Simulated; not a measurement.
A trial structure of InReSb₂Te was built thus: random cell by space group and Wyckoff sites (P3m1, No. 156). Its size is a rough estimate.

```cif
data_structure
_symmetry_space_group_name_H-M 'P 1'
_symmetry_Int_Tables_number 1
_cell_length_a 5.2253
_cell_length_b 5.2253
_cell_length_c 6.9188
_cell_angle_alpha 90.000
_cell_angle_beta 90.000
_cell_angle_gamma 120.000
_cell_volume 163.60
loop_
_atom_site_label
_atom_site_type_symbol
_atom_site_fract_x
_atom_site_fract_y
_atom_site_fract_z
_atom_site_occupancy
In1 In 0.00000 0.00000 0.57306 1
Re1 Re 0.00000 0.00000 0.10852 1
Sb1 Sb 0.33333 0.66667 0.40397 1
Sb2 Sb 0.33333 0.66667 0.04894 1
Te1 Te 0.33333 0.66667 0.69299 1
```

The calculation used an electronic-structure code, DFT PBE, scalar-relativistic, plane waves, PAW. Cutoff 420 eV, Gaussian smearing, Γ-centred meshes. Cell and atoms relax first on a coarse mesh, the cell is then made exact in the group found at 0.06 to 0.08 Å, and last on a converged mesh; the steps can't lower the symmetry of their start. No spin polarisation.

A guess keeps its type if space group and coordination stay and the shape of the cell changes little (axis ratios within about 15 %, angles within 6°); the volume may change.

Question: Does it keep its structure type, or change into something else?

Answer: It doesn't keep its type. The symmetry stays P3m1 (No. 156). The volume per atom shrinks by 14.3 %, from 32.7 to 28.0 Å³. The shortest distance goes from 2.00 Å (Sb–Te) to 2.69 Å (Re–Sb). The ratio c/a of the conventional cell changes by a factor of 2.15. Counting neighbours within 15 % of an atom's shortest distance, the start has In 7, Re 4, Sb 1/2, Te 1 and the end In 3, Re 6, Sb 4, Te 4. In detail, at the end around In lie 3 Te at 3.06 Å and 3 Sb at 3.54 Å; around Re lie 6 Sb at 2.69–2.75 Å; Sb on its first site has 3 Re at 2.75 Å and 1 Sb at 3.14 Å; Te has 1 Sb at 2.94 Å and 3 In at 3.06 Å; 1 more site not described.

```
In Re Sb Te
1.0
     3.84840    0.00000    0.00000
    -1.92420    3.33282    0.00000
     0.00000    0.00000   10.93244
In Re Sb Te
1 1 2 1
Direct
  0.00000 0.00000 0.56521
  0.00000 0.00000 0.16483
  0.33333 0.66667 0.31371
  0.33333 0.66667 0.02631
  0.33333 0.66667 0.75740
```

The last run used a 12×12×4 mesh (in the run's order of axes) for its 5-atom cell and Gaussian smearing of 0.10 eV. These runs have no spin–orbit coupling, which can matter for Re, Sb and Te. A structure relaxed within its symmetry needn't be a true minimum. Another cell of the same search, in P3m1, lies 74 meV/atom lower, so this cell isn't the stable form at this level.

In counts of neighbours, a slash parts the counts of unlike sites.

Cost: 5 of the runs behind this (inputs of 5 atoms; 1 unconverged or failed) lasted 29 s to 4.7 min of wall time each (median 73 s), on one thread of Intel Xeon Platinum 8259CL (Skylake/Cascade Lake). Of these: PBE single point, 29 s; PBE cell relaxation (3 runs), 57 s to 4.7 min each. Launch command: `dft run input.yaml --threads 1 --pin off --max-ram 2560MiB --backend cpu --events-out ev --progress --plain --runs-dir out`. The times give a sense of scale, and aren't a controlled comparison. The hosts were shared, and the program was a development build.
